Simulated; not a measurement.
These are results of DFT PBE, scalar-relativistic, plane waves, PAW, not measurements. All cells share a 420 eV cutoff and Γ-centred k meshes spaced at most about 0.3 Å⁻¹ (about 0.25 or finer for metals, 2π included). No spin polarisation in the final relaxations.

Temperature and zero-point effects are left out. All come from trial cells, and lower structures may exist.

Question: Order these relaxed structures of Sc2SiF2 by energy, lowest first, with the energy over the lowest of them.
1.

```
CELL_PARAMETERS angstrom
4.01139 0.00000 0.00000
0.00000 4.01139 0.00000
0.00000 0.00000 9.17272
ATOMIC_POSITIONS crystal
Sc 0.00000 0.00000 0.50000
Sc 0.50000 0.50000 0.50000
Sc 0.00000 0.50000 0.85447
Sc 0.50000 0.00000 0.14553
Si 0.00000 0.50000 0.27101
Si 0.50000 0.00000 0.72899
F 0.00000 0.00000 0.00000
F 0.50000 0.50000 0.00000
F 0.00000 0.50000 0.60220
F 0.50000 0.00000 0.39780
```

2.

```
CELL_PARAMETERS angstrom
3.74705 0.00000 0.00000
-1.87353 3.24504 0.00000
0.00000 0.00000 6.38314
ATOMIC_POSITIONS crystal
Sc 0.33333 0.66667 0.24860
Sc 0.66667 0.33333 0.75140
Si 0.00000 0.00000 0.00000
F 0.33333 0.66667 0.60284
F 0.66667 0.33333 0.39716
```

3.

```
CELL_PARAMETERS angstrom
5.46095 0.00000 0.00000
0.00000 5.46095 0.00000
0.00000 0.00000 4.01189
ATOMIC_POSITIONS crystal
Sc 0.50000 0.00000 0.00000
Sc 0.00000 0.50000 0.00000
Si 0.00000 0.00000 0.00000
F 0.50000 0.00000 0.50000
F 0.00000 0.50000 0.50000
```

4.

```
CELL_PARAMETERS angstrom
-1.72744 1.72744 6.03655
1.72744 -1.72744 6.03655
1.72744 1.72744 -6.03655
ATOMIC_POSITIONS crystal
Sc 0.36944 0.36944 0.00000
Sc 0.63056 0.63056 0.00000
Si 0.00000 0.00000 0.00000
F 0.75000 0.25000 0.50000
F 0.25000 0.75000 0.50000
```

Answer: 4 (0 meV/atom), 2 (23 meV/atom), 1 (379 meV/atom), 3 (579 meV/atom). Forms: 4 I4/mmm; 2 P-3m1; 1 P4/nmm; 3 P4/mmm.

Cells relaxed within their symmetry can be saddle points. Some candidate types were left out of the draw beforehand, so a known form may be missing.

Run times: 4 of the runs behind this (PBE cell relaxation; inputs of 5 to 10 atoms) took 2.7 to 8.5 min of wall time each, on one thread of Intel Xeon at 2.5 GHz (Skylake/Cascade Lake). Launch command: `dft run input.yaml --threads 1 --pin off --max-ram 2560MiB --backend cpu --events-out ev --progress --plain --runs-dir out`. The hosts were shared, so the times are rough. The program was a development build.
